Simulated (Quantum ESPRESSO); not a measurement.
# SiOs (Fd-3m) in Quantum ESPRESSO: notebook

The runs below take SiOs through real-space fields, band structure, with revPBE, PBE+D3, PW91+D2, LDA+D2.

Program: Quantum ESPRESSO 7.5. These are calculated values, not measurements. Logs are shortened: lines on timing, memory, paths and dates and some standing lists are left out, and cuts for length are marked.

## (1) The structure

Symmetry: Fd-3m, No. 227, cubic system. Conventional cell: a = 7.308 Å, b = 7.308 Å, c = 7.308 Å, α = 90.00°, β = 90.00°, γ = 90.00°. Si (site symmetry -43m) has 4 Si at 3.16 Å and 4 Os at 3.16 Å as nearest neighbours. Os (site symmetry -43m) is surrounded by 4 Os at 3.16 Å and 4 Si at 3.16 Å.

The cell was built by a generator and needn't be a form met in nature.

## (2) Real-space fields, revPBE

Contents of pw.in:

```
&CONTROL
  calculation = 'scf'
  prefix = 'pwscf'
  outdir = './tmp'
  pseudo_dir = './pseudo'
  tprnfor = .true.
  tstress = .true.
  disk_io = 'low'
/
&SYSTEM
  ibrav = 0
  nat = 4
  ntyp = 2
  ecutwfc = 74
  nbnd = 28
  input_dft = 'revpbe'
  occupations = 'smearing'
  smearing = 'mv'
  degauss = 0.00734986
/
&ELECTRONS
  conv_thr = 8d-10
  electron_maxstep = 120
  mixing_beta = 0.5
/
ATOMIC_SPECIES
Si    28.0850 Si.upf
Os   190.2300 Os.upf
CELL_PARAMETERS angstrom
   0.0000000000    3.6539696700    3.6539696700
   3.6539696700    0.0000000000    3.6539696700
   3.6539696700    3.6539696700    0.0000000000
ATOMIC_POSITIONS angstrom
Si     1.8269848350    1.8269848350    1.8269848350
Si     0.0000000000    0.0000000000    0.0000000000
Os     5.4809545050    5.4809545050    5.4809545050
Os     3.6539696700    3.6539696700    3.6539696700
K_POINTS automatic
6 6 6 0 0 0
```

Contents of pp_density.in:

```
&INPUTPP
  prefix = 'pwscf'
  outdir = './tmp'
  filplot = 'density.dat'
  plot_num = 0
/
&PLOT
  nfile = 1
  filepp(1) = 'density.dat'
  iflag = 3
  output_format = 6
  fileout = 'density.cube'
/
```

Contents of pp_potential.in:

```
&INPUTPP
  prefix = 'pwscf'
  outdir = './tmp'
  filplot = 'potential.dat'
  plot_num = 11
/
&PLOT
  nfile = 1
  filepp(1) = 'potential.dat'
  iflag = 3
  output_format = 6
  fileout = 'potential.cube'
/
```

Contents of pp_elf.in:

```
&INPUTPP
  prefix = 'pwscf'
  outdir = './tmp'
  filplot = 'elf.dat'
  plot_num = 8
/
&PLOT
  nfile = 1
  filepp(1) = 'elf.dat'
  iflag = 3
  output_format = 6
  fileout = 'elf.cube'
/
```

Contents of pp_potential_ks.in:

```
&INPUTPP
  prefix = 'pwscf'
  outdir = './tmp'
  filplot = 'potential_ks.dat'
  plot_num = 1
/
&PLOT
  nfile = 1
  filepp(1) = 'potential_ks.dat'
  iflag = 3
  output_format = 6
  fileout = 'potential_ks.cube'
/
```

Potentials or basis: PseudoDojo 0.4.1 SR PBEsol standard.

Started as:

```
OMP_NUM_THREADS=1 pw.x -in pw.in > pw.out
OMP_NUM_THREADS=1 pp.x -in pp_density.in > pp_density.out
OMP_NUM_THREADS=1 pp.x -in pp_potential.in > pp_potential.out
OMP_NUM_THREADS=1 pp.x -in pp_elf.in > pp_elf.out
OMP_NUM_THREADS=1 pp.x -in pp_potential_ks.in > pp_potential_ks.out
```

pw.out:

```text
This program is part of the open-source Quantum ESPRESSO suite
     for quantum simulation of materials; please cite
         "P. Giannozzi et al., J. Phys.:Condens. Matter 21 395502 (2009);
         "P. Giannozzi et al., J. Phys.:Condens. Matter 29 465901 (2017);
         "P. Giannozzi et al., J. Chem. Phys. 152 154105 (2020);
     in publications or presentations arising from this work. More details at

     IMPORTANT: XC functional enforced from input :
     Exchange-correlation= REVPBE
                           (   1   4   4   4   0   0   0)
     Any further DFT definition will be discarded
     Please, verify this is what you really want

     Message from routine setup:
     using ibrav=0 with symmetry is DISCOURAGED, use correct ibrav instead

     G-vector sticks info
     --------------------
     sticks:   dense  smooth     PW     G-vecs:    dense   smooth      PW
     Sum        1945    1945    559                56833    56833    8609

     Using Slab Decomposition

     bravais-lattice index     =            0
     lattice parameter (alat)  =       9.7651  a.u.
     unit-cell volume          =     658.4479 (a.u.)^3
     number of atoms/cell      =            4
     number of atomic types    =            2
     number of electrons       =        40.00
     number of Kohn-Sham states=           28
     kinetic-energy cutoff     =      74.0000  Ry
     charge density cutoff     =     296.0000  Ry
     scf convergence threshold =      8.0E-10
     mixing beta               =       0.5000
     number of iterations used =            8  plain     mixing
     Exchange-correlation= REVPBE
                           (   1   4   4   4   0   0   0)

     celldm(1)=   9.765147  celldm(2)=   0.000000  celldm(3)=   0.000000
     celldm(4)=   0.000000  celldm(5)=   0.000000  celldm(6)=   0.000000

     crystal axes: (cart. coord. in units of alat)
               a(1) = (   0.000000   0.707107   0.707107 )
               a(2) = (   0.707107   0.000000   0.707107 )
               a(3) = (   0.707107   0.707107   0.000000 )

     reciprocal axes: (cart. coord. in units 2 pi/alat)
               b(1) = ( -0.707107  0.707107  0.707107 )
               b(2) = (  0.707107 -0.707107  0.707107 )
               b(3) = (  0.707107  0.707107 -0.707107 )

     PseudoPot. # 1 for Si read from file:
     Si.upf
     Pseudo is Norm-conserving + core correction, Zval =  4.0
     Generated using ONCVPSP code by D. R. Hamann
     Using radial grid of 1510 points,  6 beta functions with:
                l(1) =   0
                l(2) =   0
                l(3) =   1
                l(4) =   1
                l(5) =   2
                l(6) =   2

     PseudoPot. # 2 for Os read from file:
     Os.upf
     Pseudo is Norm-conserving + core correction, Zval = 16.0
     Generated using ONCVPSP code by D. R. Hamann
     Using radial grid of 1328 points,  8 beta functions with:
                l(1) =   0
                l(2) =   0
                l(3) =   1
                l(4) =   1
                l(5) =   2
                l(6) =   2
                l(7) =   3
                l(8) =   3

     atomic species   valence    mass     pseudopotential
     Si                4.00    28.08500     Si( 1.00)
     Os               16.00   190.23000     Os( 1.00)

     48 Sym. Ops., with inversion, found (24 have fractional translation)

   Cartesian axes

     site n.     atom                  positions (alat units)
         1        Si     tau(   1) = (   0.3535534   0.3535534   0.3535534  )
         2        Si     tau(   2) = (   0.0000000   0.0000000   0.0000000  )
         3        Os     tau(   3) = (   1.0606602   1.0606602   1.0606602  )
         4        Os     tau(   4) = (   0.7071068   0.7071068   0.7071068  )

     number of k points=    16  Marzari-Vanderbilt smearing, width (Ry)=  0.0073
                       cart. coord. in units 2pi/alat
        k(    1) = (   0.0000000   0.0000000   0.0000000), wk =   0.0092593
        k(    2) = (   0.1178511   0.1178511  -0.1178511), wk =   0.0740741
        k(    3) = (   0.2357023   0.2357023  -0.2357023), wk =   0.0740741
        k(    4) = (  -0.3535534  -0.3535534   0.3535534), wk =   0.0370370
        k(    5) = (   0.2357023   0.0000000  -0.0000000), wk =   0.0555556
        k(    6) = (   0.3535534   0.1178511  -0.1178511), wk =   0.2222222
[... 8 lines left out ...]
        k(   15) = (  -0.1178511  -0.3535534   0.5892557), wk =   0.2222222
        k(   16) = (  -0.7071068   0.2357023   0.0000000), wk =   0.1111111

     Dense  grid:    56833 G-vectors     FFT dimensions: (  60,  60,  60)

     Initial potential from superposition of free atoms

     starting charge      39.9984, renormalised to      40.0000
     Starting wfcs are   28 randomized atomic wfcs

     Self-consistent Calculation

     iteration #  1     ecut=    74.00 Ry     beta= 0.50
     Davidson diagonalization with overlap
     ethr =  1.00E-02,  avg # of iterations =  3.0

     Threshold (ethr) on eigenvalues was too large:
     Diagonalizing with lowered threshold

     Davidson diagonalization with overlap
     ethr =  3.61E-04,  avg # of iterations =  2.7

     total energy              =    -421.53893930 Ry
     estimated scf accuracy    <       0.13618665 Ry

     iteration #  2     ecut=    74.00 Ry     beta= 0.50
     Davidson diagonalization with overlap
     ethr =  3.40E-04,  avg # of iterations =  2.1

     total energy              =    -421.52491193 Ry
     estimated scf accuracy    <       0.66616580 Ry

     iteration #  3     ecut=    74.00 Ry     beta= 0.50
     Davidson diagonalization with overlap
     ethr =  3.40E-04,  avg # of iterations =  2.0

     total energy              =    -421.60169641 Ry
     estimated scf accuracy    <       0.00298464 Ry
[... 33 lines left out ...]
     total energy              =    -421.60220608 Ry
     estimated scf accuracy    <          5.1E-09 Ry

     iteration #  9     ecut=    74.00 Ry     beta= 0.50
     Davidson diagonalization with overlap
     ethr =  1.27E-11,  avg # of iterations =  2.0

     total energy              =    -421.60220608 Ry
     estimated scf accuracy    <          9.8E-10 Ry

     iteration # 10     ecut=    74.00 Ry     beta= 0.50
     Davidson diagonalization with overlap
     ethr =  2.44E-12,  avg # of iterations =  2.2

     End of self-consistent calculation

          k = 0.0000 0.0000 0.0000 (  7119 PWs)   bands (ev):

   -77.2912 -77.2848 -36.5119 -36.5119 -36.5119 -36.4583 -36.4583 -36.4583
    -0.4556   4.6274   6.2811   6.2811   6.2811   6.8051   6.8051   6.9548
     6.9548   6.9548   8.0007   9.0371   9.0371   9.4668   9.4668   9.4668
    11.7914  11.7914  11.7914  14.3163

          k = 0.1179 0.1179-0.1179 (  7117 PWs)   bands (ev):

   -77.2909 -77.2851 -36.5130 -36.5130 -36.5108 -36.4595 -36.4572 -36.4572
    -0.2470   4.0051   6.0140   6.0776   6.0776   6.9221   6.9221   6.9544
     7.1111   7.1111   8.7003   9.0011   9.0011   9.6428   9.6428  10.0114
    10.6624  11.4240  11.4240  13.4598

          k = 0.2357 0.2357-0.2357 (  7090 PWs)   bands (ev):

   -77.2901 -77.2859 -36.5151 -36.5151 -36.5084 -36.4621 -36.4551 -36.4551
     0.3219   2.8998   5.5016   5.8487   5.8487   6.8628   6.8628   7.1977
     7.6619   7.6619   8.8414   8.8414   8.9908   9.9983   9.9983  10.1435
    10.7027  10.7027  11.0632  14.0007

          k =-0.3536-0.3536 0.3536 (  7120 PWs)   bands (ev):

   -77.2896 -77.2864 -36.5161 -36.5161 -36.5071 -36.4634 -36.4541 -36.4541
     0.8328   2.1684   5.5335   5.7657   5.7657   6.7596   6.8261   6.8261
     8.1431   8.1431   8.5465   8.5465   8.8941  10.1904  10.1904  10.3366
    10.3366  11.2213  11.8702  12.4459

          k = 0.2357 0.0000-0.0000 (  7075 PWs)   bands (ev):

   -77.2907 -77.2852 -36.5142 -36.5142 -36.5084 -36.4619 -36.4560 -36.4560
    -0.1779   3.8399   5.9794   6.2875   6.2875   6.5043   6.8715   6.8715
     6.9510   7.2567   8.7876   8.8884   9.3146   9.6004   9.8885   9.8885
    10.8522  10.8522  11.8698  12.0626

          k = 0.3536 0.1179-0.1179 (  7081 PWs)   bands (ev):

   -77.2901 -77.2858 -36.5166 -36.5163 -36.5046 -36.4659 -36.4539 -36.4537
     0.2726   3.0782   5.1328   6.0867   6.2753   6.8630   6.8927   7.2023
     7.3898   7.4085   8.6921   8.8103   9.1260   9.4228   9.7463  10.0188
    10.7052  10.9011  12.4334  12.6812

          k =-0.2357-0.4714 0.4714 (  7070 PWs)   bands (ev):

   -77.2894 -77.2866 -36.5187 -36.5172 -36.5016 -36.4689 -36.4530 -36.4517
     0.8903   2.2685   4.7347   5.8560   6.4334   6.7911   6.9159   7.1536
     7.6138   7.9708   8.4535   8.5169   9.0704   9.2497   9.4866  10.5932
    11.1721  11.2690  12.4165  13.2305

          k =-0.1179-0.3536 0.3536 (  7078 PWs)   bands (ev):

   -77.2896 -77.2864 -36.5187 -36.5161 -36.5029 -36.4675 -36.4541 -36.4516
     0.6970   2.5254   4.6815   5.7646   6.5812   6.9433   7.0397   7.1335
     7.6203   7.7877   8.3105   8.8814   9.0755   9.2018   9.5252  10.0248
    11.0442  11.5905  12.6157  13.3687

          k = 0.0000-0.2357 0.2357 (  7085 PWs)   bands (ev):

   -77.2904 -77.2856 -36.5162 -36.5140 -36.5075 -36.4629 -36.4562 -36.4541
     0.0831   3.3957   5.1520   5.8422   6.6600   6.7355   7.0786   7.1321
     7.2856   7.5657   8.7010   8.9991   9.0355   9.5950   9.6037   9.6842
    10.4201  11.7133  12.0552  12.5859

          k = 0.4714 0.0000-0.0000 (  7079 PWs)   bands (ev):

   -77.2896 -77.2864 -36.5184 -36.5184 -36.4986 -36.4719 -36.4518 -36.4518
     0.5824   2.6764   5.2795   6.2360   6.2360   6.5326   6.9679   6.9679
     7.3545   7.4048   8.4782   8.6689   9.1420   9.1420   9.3207   9.7896
    11.6795  11.6795  12.1891  12.9588

          k =-0.1179-0.5893 0.5893 (  7076 PWs)   bands (ev):

   -77.2888 -77.2872 -36.5203 -36.5194 -36.4928 -36.4777 -36.4509 -36.4500
     1.1398   2.1085   4.8211   5.9356   6.0654   6.7855   7.0781   7.1104
     7.7625   7.7906   8.2137   8.4666   8.5755   8.8374   9.4890  10.0726
    11.5574  12.3736  12.8187  13.2880

          k =-0.0000-0.4714 0.4714 (  7054 PWs)   bands (ev):

   -77.2888 -77.2872 -36.5209 -36.5182 -36.4946 -36.4759 -36.4520 -36.4494
     1.2219   2.0816   4.3548   5.8555   6.2047   7.1263   7.2943   7.4815
     7.5030   7.5037   8.0615   8.6096   8.8079   8.8497   9.5737  10.6004
    11.5818  11.6348  12.6658  13.2458

          k =-0.7071 0.0000 0.0000 (  7078 PWs)   bands (ev):

   -77.2880 -77.2880 -36.5204 -36.5204 -36.4853 -36.4853 -36.4499 -36.4499
     1.6013   1.6013   5.5132   5.5132   6.1903   6.1903   7.1890   7.1890
     7.9144   7.9144   8.1590   8.1590   8.5121   8.5121   9.5124   9.5124
    12.9574  12.9574  13.0003  13.0003

          k =-0.2357-0.4714 0.7071 (  7068 PWs)   bands (ev):

   -77.2894 -77.2866 -36.5195 -36.5177 -36.4986 -36.4719 -36.4525 -36.4508
     0.7779   2.5126   4.6476   5.7856   6.5870   6.9330   7.0233   7.0521
     7.5655   7.8242   8.2662   8.6456   8.8745   9.1017   9.6144  10.0548
    10.7829  12.0274  12.9710  12.9876

          k =-0.1179-0.3536 0.5893 (  7062 PWs)   bands (ev):

   -77.2888 -77.2872 -36.5206 -36.5187 -36.4943 -36.4761 -36.4516 -36.4498
     1.2304   2.0561   4.4791   5.5849   6.4302   6.8872   7.1732   7.3077
     7.7252   7.7454   8.2630   8.5022   8.6243   8.9507   9.7230  10.6678
    11.3586  11.5467  12.3317  13.6002

          k =-0.7071 0.2357 0.0000 (  7084 PWs)   bands (ev):

   -77.2880 -77.2880 -36.5204 -36.5204 -36.4853 -36.4853 -36.4499 -36.4499
     1.6453   1.6453   5.0032   5.0032   6.6235   6.6235   7.1487   7.1487
     8.0291   8.0291   8.2154   8.2154   8.5256   8.5256  10.0460  10.0460
    11.7984  11.7984  12.9394  12.9394

     the Fermi energy is     8.7743 ev

!    total energy              =    -421.60220608 Ry
     estimated scf accuracy    <          3.1E-11 Ry
     smearing contrib. (-TS)   =       0.00030558 Ry
     internal energy E=F+TS    =    -421.60251167 Ry

     The total energy is F=E-TS. E is the sum of the following terms:
     one-electron contribution =    -190.83348489 Ry
     hartree contribution      =     104.09816692 Ry
     xc contribution           =     -87.60547019 Ry
     ewald contribution        =    -247.26172350 Ry

     convergence has been achieved in  10 iterations

     Forces acting on atoms (cartesian axes, Ry/au):

     atom    1 type  1   force =     0.00000000    0.00000000   -0.00000000
     atom    2 type  1   force =    -0.00000000    0.00000000    0.00000000
     atom    3 type  2   force =     0.00000000   -0.00000000   -0.00000000
     atom    4 type  2   force =    -0.00000000    0.00000000    0.00000000

     Total force =     0.000000     Total SCF correction =     0.000000

     Computing stress (Cartesian axis) and pressure

          total   stress  (Ry/bohr**3)                   (kbar)     P=     -322.30
  -0.00219093   0.00000000   0.00000000         -322.30        0.00        0.00
   0.00000000  -0.00219093   0.00000000            0.00     -322.30        0.00
   0.00000000   0.00000000  -0.00219093            0.00        0.00     -322.30

=------------------------------------------------------------------------------=
   JOB DONE.
=------------------------------------------------------------------------------=
```

It took 48 s on 1 thread of Intel Xeon 6975P-C (Granite Rapids), shared host; peak memory 0.18 GiB.

What came out:

* Free energy: -5736.1902 eV
* Pressure: -32.2 GPa
* Band gap on the k mesh: none (metal or under the smearing width)

Caveat: the potentials were made for another functional, which shifts forces and pressure; the pressure on the cell as given is tens of GPa. Spin-orbit coupling is left out, which matters for the levels of Os.

(Part 1 of 2 ends here.)
